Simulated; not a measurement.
**A sheet of PtSe₂ under strain**

A free-standing layer, 3 atoms in a cell of 3.583 × 3.583 Å at 120° (1H type), 2.99 Å between its outer nuclei, built from a prototype, its stability not tested in these runs. The program: PBE+D3(BJ), PAW, 420 eV, 12×12×1 mesh. It is strained by x per cent equally along both axes, atoms relaxed; y is the tensile stress along x per length. The small cell can't ripple, as a free sheet would under compression.

```tsv
x (%)	y (N/m)	vacuum level over E_F (eV)
-4.0	-2.49	4.72
-2.0	?	?
0.0	0.00	4.71
2.0	1.22	4.69
4.0	2.21	4.63
7.0	3.13	4.46
```

Q: Fit y = c1 x + c2 x² to the other rows, give the stiffness, and predict the missing row.

A: Least squares on the rows shown. y = 0.5758 x − 0.01650 x². The stiffness C11 + C12 is 100 c1 = 58 N/m, and the parabola would peak at x = 17 %, far outside the rows, so that is no strength. With a term in x³ added, the coefficient of x becomes 0.6290, 9 % more, which shows how far this figure hangs on the form. At x = -2.0 the fit asked for gives -1.22 N/m. The run gave -1.33 N/m, so the fit is 0.11 N/m too high, within the rms miss on the fitted rows (0.12 N/m).

In the withheld run the vacuum level lies 4.71 eV over E_F. Spin–orbit coupling is left out, which can shift energies with elements as heavy as these.

Wall-clock times with 3 atoms in the input, where recorded: PBE+D3(BJ) relaxation (5 runs), 42 to 55 s each on 2 threads of Arm Neoverse V2; PBE+D3(BJ) cell relaxation, 67 s on 2 threads of Intel Xeon Platinum 8259CL (Skylake/Cascade Lake). The times give a sense of scale, and aren't a controlled comparison. The hosts were shared with other jobs. The program was a development build.
